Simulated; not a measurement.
# ThS2 (fluorite): equation of state and elastic constants, part 2 of 2

Aim: the bulk modulus of ThS2 (fluorite) from energies at several volumes around the relaxed one, then the elastic tensor. This structure was made by substitution into a known type, so it needn't be the compound's stable form.

DFT r²SCAN, scalar-relativistic, plane waves, PAW. The steps go on from the part before.

## 5. At 1.040 of the relaxed volume

input.yaml reads:

```yaml
crystal:
  lattice:
    - [0.0, 3.3823589059, 3.3823589059]
    - [3.3823589059, 0.0, 3.3823589059]
    - [3.3823589059, 3.3823589059, 0.0]
  atoms:
    - { symbol: Th, position: [0.0, 0.0, 0.0] }
    - { symbol: S, position: [0.25, 0.25, 0.25] }
    - { symbol: S, position: [0.75, 0.75, 0.75] }
basis:
  ecutwfc: 500
  ecutrho_ratio: 4
kpoints:
  mp_grid: { grid: [6, 6, 6] }
hamiltonian:
  xc: r2scan
scf:
  occupations: { method: gaussian, width: 0.05 }
output:
  forces: true
  stress: true
  eigenvalues: true
```

Log, cut to the lines that bear on the results:

```text
Warning: RAYON_NUM_THREADS=4 ignored (pool sized by the plan → 4); use --threads N
[...]
Pseudopotentials: kind: paw
Pseudopotential: Th, paw, valence charge 12, recommended cutoff 500 eV (meta_gga), Th.paw
Pseudopotential: S, paw, valence charge 6, recommended cutoff 500 eV (meta_gga), S.paw
Functional definition: r2SCAN
[...]
Crystal: 3 atoms, lattice volume = 77.391 Å³
Basis set: ecut = 500 eV, 1989 PW (Γ), exchange–correlation on 144×144×144 points (64 copies of the dense FFT grid, shifted against one another)
Bands: 16, of which v1, the nominal top of the filled ones, is band 12 counted from 1 (11 counted from 0)
Symmetry: 48 space group operations
Space group: Fm-3m (ITA 225), of the structure as read, at distance tolerance 4.3e-5 Å
k-points: 16 of 216
[...]
SCF iter   1: F=—  HF=-15063.045882 eV  |F-HF|=—  |Δ(HF+E_count)|=         —  Δρ=8.72e-3  dr2=1.09e-1  dr2_τ=2.09e-2  ethr=1.77e-3  ⟨swp⟩=5.7  Hψ=1237  notcnv=0
[...]
SCF iter   7: F=-15063.101636 eV  HF=-15063.101636 eV  |F-HF|=2.36e-10  |Δ(HF+E_count)|=   1.93e-8  Δρ=5.09e-7  dr2=2.49e-10  dr2_τ=3.85e-11  ethr=6.31e-11  ⟨swp⟩=2.0  Hψ=950  notcnv=0
[...]
SCF converged after 7 iterations
Free energy (F): -15063.101636 eV
[...]
E sigma→0 (E₀):  -15063.101636 eV
Fermi energy:    9.585811 eV
[...]
--- Forces (eV/Å), atoms counted from 1 ---
  atom   1  Th    -0.00000000     0.00000000    -0.00000000
  atom   2  S     -0.00000000    -0.00000000     0.00000000
  atom   3  S      0.00000000    -0.00000000     0.00000000
[...]
--- Stress (GPa, compression-positive) ---
       -3.306994       0.000000      -0.000000
       -0.000000      -3.306994       0.000000
       -0.000000      -0.000000      -3.306994
  P = ⅓ Tr σ = -3.3070 GPa (-33.070 kbar)
--- Band table (eV; the first three rows and the last of 16) ---
  k-point 0: bands = ["-31.4333", "-8.8896", "-8.8896", "-8.8896", "-4.4951", "-2.5856", "4.5644", "4.5644", "4.5644", "7.8799", "7.8799", "7.8799", "11.1380", "11.1380", "12.1243", "12.1243"]
[...]
```

Run time: 8.3 s. Hardware: 4 threads of an x86-64 CPU, shared host; peak memory 0.58 GiB.

This gives: volume 25.797 Å³/atom, pressure -3.31 GPa, mesh gap 2.98 eV.

## 6. At 1.070 of the relaxed volume

Edit input.yaml of step 5 so:

```diff
@@ -2,5 +2,5 @@
   lattice:
-    - [0.0, 3.3823589059, 3.3823589059]
-    - [3.3823589059, 0.0, 3.3823589059]
-    - [3.3823589059, 3.3823589059, 0.0]
+    - [0.0, 3.4145737867, 3.4145737867]
+    - [3.4145737867, 0.0, 3.4145737867]
+    - [3.4145737867, 3.4145737867, 0.0]
   atoms:
```

Log:

```text
Warning: RAYON_NUM_THREADS=4 ignored (pool sized by the plan → 4); use --threads N
[... 10 set-up lines as earlier in the session ...]
Crystal: 3 atoms, lattice volume = 79.623 Å³
Basis set: ecut = 500 eV, 2085 PW (Γ), exchange–correlation on 144×144×144 points (64 copies of the dense FFT grid, shifted against one another)
Bands: 16, of which v1, the nominal top of the filled ones, is band 12 counted from 1 (11 counted from 0)
[... 2 set-up lines as earlier in the session ...]
k-points: 16 of 216
[... 10 set-up lines as earlier in the session ...]
SCF iter   1: F=—  HF=-15062.991332 eV  |F-HF|=—  |Δ(HF+E_count)|=         —  Δρ=8.84e-3  dr2=1.18e-1  dr2_τ=1.99e-2  ethr=1.77e-3  ⟨swp⟩=5.4  Hψ=1227  notcnv=0
preconditioner: auto → none  [insulator: Δε(μ)=2.997 eV  Ē_g=11.396 eV  σ=0.050 eV  W_gap=1.00  n_scr=14 (ndim 8)  ℏωp=19.5 eV  f_vac=0.039  D(μ)=0.00/eV (n_scr^D=0)  ε∞_Penn≈3.9]
SCF iter   2: F=—  HF=-15063.042735 eV  |F-HF|=—  |Δ(HF+E_count)|=   5.14e-2  Δρ=5.26e-3  dr2=3.45e-2  dr2_τ=4.86e-3  ethr=4.91e-4  ⟨swp⟩=3.0  Hψ=697  notcnv=0
SCF iter   3: F=—  HF=-15063.037159 eV  |F-HF|=—  |Δ(HF+E_count)|=   5.58e-3  Δρ=2.20e-3  dr2=1.94e-3  dr2_τ=1.42e-4  ethr=1.44e-4  ⟨swp⟩=3.2  Hψ=472  notcnv=0
SCF iter   4: F=—  HF=-15063.040040 eV  |F-HF|=—  |Δ(HF+E_count)|=   2.88e-3  Δρ=4.92e-4  dr2=1.38e-4  dr2_τ=1.18e-5  ethr=8.08e-6  ⟨swp⟩=2.6  Hψ=465  notcnv=0
SCF iter   5: F=—  HF=-15063.040111 eV  |F-HF|=—  |Δ(HF+E_count)|=   7.09e-5  Δρ=4.95e-5  dr2=8.24e-7  dr2_τ=9.05e-8  ethr=5.76e-7  ⟨swp⟩=2.0  Hψ=362  notcnv=0
SCF iter   6: F=—  HF=-15063.040110 eV  |F-HF|=—  |Δ(HF+E_count)|=   1.34e-6  Δρ=8.80e-6  dr2=1.86e-8  dr2_τ=2.96e-9  ethr=4.17e-10  ⟨swp⟩=8.9  Hψ=1616  notcnv=0
SCF iter   7: F=-15063.040110 eV  HF=-15063.040110 eV  |F-HF|=7.89e-10  |Δ(HF+E_count)|=   2.54e-8  Δρ=9.30e-7  dr2=1.32e-9  dr2_τ=6.99e-11  ethr=7.75e-11  ⟨swp⟩=2.4  Hψ=961  notcnv=0
SCF 1 converged in 7 iterations: F = -15063.040110 eV  dr2 = 1.32e-9
SCF converged after 7 iterations
Free energy (F): -15063.040110 eV
Harris-Foulkes:  -15063.040110 eV  (|F-HF|=7.89e-10)
Internal energy: -15063.040110 eV  (E = F + TS)
E sigma→0 (E₀):  -15063.040110 eV
Fermi energy:    9.219148 eV
--- Per-component energies (eV) ---
  E_band       = -62.722183
  E_kinetic    = 436.575607
  E_local      = -689.080540  (includes V_loc(G=0)·N_el)
  E_nonlocal   = 212.656073
  E_hartree    = 197.889515
  E_xc         = -556.455555
  E_vxc        = -383.908594  (∫ρ·V_xc dr)
  E_paw        = -13294.256678  (= ΣΔE_a)
  E_vpaw       = -53.129067  (= ΣTr[D̂ρ^β])
  E_aug_tail   = 0.000002  (compensation charges beyond the density's cutoff)
  E_vtau       = 18.385418  (kinetic-family band-sum trace: ∫τ·v_τ [+ j·A + Jᵃ·Aᵃ] dr)
  E_ewald      = -1370.296799
  E_core_change = -0.071734  (= ΣΔE_core)
  E_smearing   = -0.000000  (= −TS)
  E_closure    = 0.000000  (closes the sum)
  Σ components = -15063.040110   (vs F -15063.040110, Δ=0.00e0)
--- Forces (eV/Å), atoms counted from 1 ---
  atom   1  Th    -0.00000000     0.00000000    -0.00000000
  atom   2  S     -0.00000000    -0.00000000    -0.00000000
  atom   3  S      0.00000000    -0.00000000     0.00000000
  max |Σ_I F_I| component: 1.62e-17 eV/Å
--- Stress (GPa, compression-positive) ---
       -5.472978      -0.000000      -0.000000
        0.000000      -5.472978      -0.000000
       -0.000000       0.000000      -5.472978
  P = ⅓ Tr σ = -5.4730 GPa (-54.730 kbar)
--- Band table (eV; the first three rows and the last of 16) ---
  k-point 0: bands = ["-31.9320", "-9.3539", "-9.3539", "-9.3539", "-4.7389", "-2.9207", "4.3308", "4.3308", "4.3308", "7.5317", "7.5317", "7.5317", "10.7850", "10.7850", "11.6251", "11.6251"]
  k-point 1: bands = ["-31.9305", "-9.4755", "-9.3642", "-9.3642", "-4.4614", "-3.0752", "4.5042", "4.5042", "4.8141", "7.1125", "7.2698", "7.2698", "11.0057", "11.0057", "11.6288", "11.6599"]
  k-point 2: bands = ["-31.9275", "-9.6901", "-9.3846", "-9.3846", "-4.0450", "-3.1843", "4.8863", "4.8863", "5.7504", "6.3365", "6.8643", "6.8643", "11.0583", "11.2478", "11.2478", "11.6363"]
  k-point 15: bands = ["-31.9240", "-9.7488", "-9.5557", "-9.4525", "-3.5193", "-3.2196", "4.0570", "5.1638", "5.9914", "6.6835", "7.2051", "7.6481", "10.8408", "11.2030", "11.2552", "11.4756"]
```

It took 10 s on 4 threads of an x86-64 CPU, shared host; peak memory 0.59 GiB.

This gives: volume 26.541 Å³/atom, pressure -5.47 GPa, gap on the mesh 2.96 eV.

## 7. Energy and pressure against volume

Energies have the smearing extrapolated to zero and count from the lowest point.

```
volume (Å³/atom)  energy (meV/atom)  pressure (GPa)  gap (eV)
          23.813              13.26            4.29      2.96
          24.309               3.40            2.11      2.98
          24.805               0.00            0.12      2.98
          25.301               2.45           -1.68      2.98
          25.797              10.20           -3.31      2.98
          26.541              30.71           -5.47      2.96
```

volume (Å³/atom), energy (meV/atom) and a bar:
```
    23.81       13.3 #############
    24.31        3.4 ###
    24.80        0.0 
    25.30        2.4 ##
    25.80       10.2 ##########
    26.54       30.7 ##############################
```

## 8. Elastic constants, atoms relaxed

Edit input.yaml of step 6 so:

```diff
@@ -2,5 +2,5 @@
   lattice:
-    - [0.0, 3.4145737867, 3.4145737867]
-    - [3.4145737867, 0.0, 3.4145737867]
-    - [3.4145737867, 3.4145737867, 0.0]
+    - [0.0, 3.3384271943, 3.3384271943]
+    - [3.3384271943, 0.0, 3.3384271943]
+    - [3.3384271943, 3.3384271943, 0.0]
   atoms:
@@ -22 +22,4 @@
   eigenvalues: true
+elastic:
+  mode: relaxed_ion
+  stencil: two_point
```

Log, cut to the lines that bear on the results:

```text
Warning: RAYON_NUM_THREADS=4 ignored (pool sized by the plan → 4); use --threads N
[...]
[... 4 set-up lines as earlier in the session ...]
[...]
Crystal: 3 atoms, lattice volume = 74.414 Å³
Basis set: ecut = 500 eV, 1917 PW (Γ), exchange–correlation on 144×144×144 points (64 copies of the dense FFT grid, shifted against one another)
Bands: 16, of which v1, the nominal top of the filled ones, is band 12 counted from 1 (11 counted from 0)
[... 2 set-up lines as earlier in the session ...]
k-points: 16 of 216
[...]
  moduli (Voigt/Reuss/Hill, GPa): K = 94.40/94.40/94.40   G = 38.29/27.39/32.84   E = 88.28   ν = 0.344
  mechanically stable: yes (min eigenvalue of sym C = 19.69 GPa)
  strain η (Voigt 11):  stress-route row diagonal C_11 = 182.66 GPa, energy-path curvature d²(F+E_count+ΔE)/dδ²/Ω₀ = 182.66 GPa
         δ    σ_11 (GPa)             F (eV)   n_scf  n_hpsi   n_pw
    -2.000e-3      -0.4907      -15063.1319502       9   12822   1909   relax 0 steps, max|allowed force component| 5.55e-17 eV/Å
     2.000e-3       0.2399      -15063.1321849       6    9865   1917   relax 0 steps, max|allowed force component| 5.55e-17 eV/Å
  strain η (Voigt 23):  stress-route row diagonal C_44 = 19.69 GPa, energy-path curvature d²(F+E_count+ΔE)/dδ²/Ω₀ = 19.76 GPa
         δ    σ_23 (GPa)             F (eV)   n_scf  n_hpsi   n_pw
    -2.000e-3      -0.0394      -15063.1322196       2    9693   1917   relax 3 steps, max|allowed force component| 8.45e-8 eV/Å
     2.000e-3       0.0394      -15063.1322196       2    9675   1917   relax 2 steps, max|allowed force component| 4.65e-8 eV/Å
```

Run time: 78 s. Hardware: 4 threads of an x86-64 CPU, shared host; peak memory 0.68 GiB.

In short: volume 24.805 Å³/atom, pressure 0.12 GPa, gap on the mesh 2.98 eV.

C in GPa, rows and columns xx, yy, zz, yz, xz, xy:

```
182.7  50.3  50.3   0.0   0.0   0.0
 50.3 182.7  50.3   0.0   0.0   0.0
 50.3  50.3 182.7   0.0   0.0   0.0
  0.0   0.0   0.0  19.7   0.0   0.0
  0.0   0.0   0.0   0.0  19.7   0.0
  0.0   0.0   0.0   0.0   0.0  19.7
```

| modulus (GPa) | Voigt | Reuss | Hill |
| --- | --- | --- | --- |
| bulk | 94.4 | 94.4 | 94.4 |
| shear | 38.3 | 27.4 | 32.8 |

Young's modulus along Cartesian directions: [100] 161, [010] 161, [001] 161, [110] 66, [101] 66, [011] 66, [111] 55 GPa.

## 9. Outcome

What follows sums up all 2 parts.

```
          quantity            value
                V0   24.837 Å³/atom
                B0           94 GPa
               B0′              3.9
scatter of the fit   0.001 meV/atom
     C11, C12, C44  183, 50, 20 GPa
    K, G, E (Hill)   94, 33, 88 GPa
   Poisson's ratio             0.34
```

What this shows: The fitted minimum lies at 24.84 Å³/atom, and the bulk modulus is 94 GPa. One per cent of compression takes about 0.94 GPa. All eigenvalues of the tensor are positive, so the cell is mechanically stable. K/G = 2.87 lies over Pugh's 1.75, an empirical mark of ductile behaviour drawn from metals, and the universal anisotropy index of 1.99 is large. The tensor's bulk modulus (Hill average) differs from the fitted one by +1 %. These are values at 0 K without zero-point motion. Spin–orbit coupling is left out, though the cell holds Th; in elements this heavy it can shift levels and gaps by tenths of an eV.
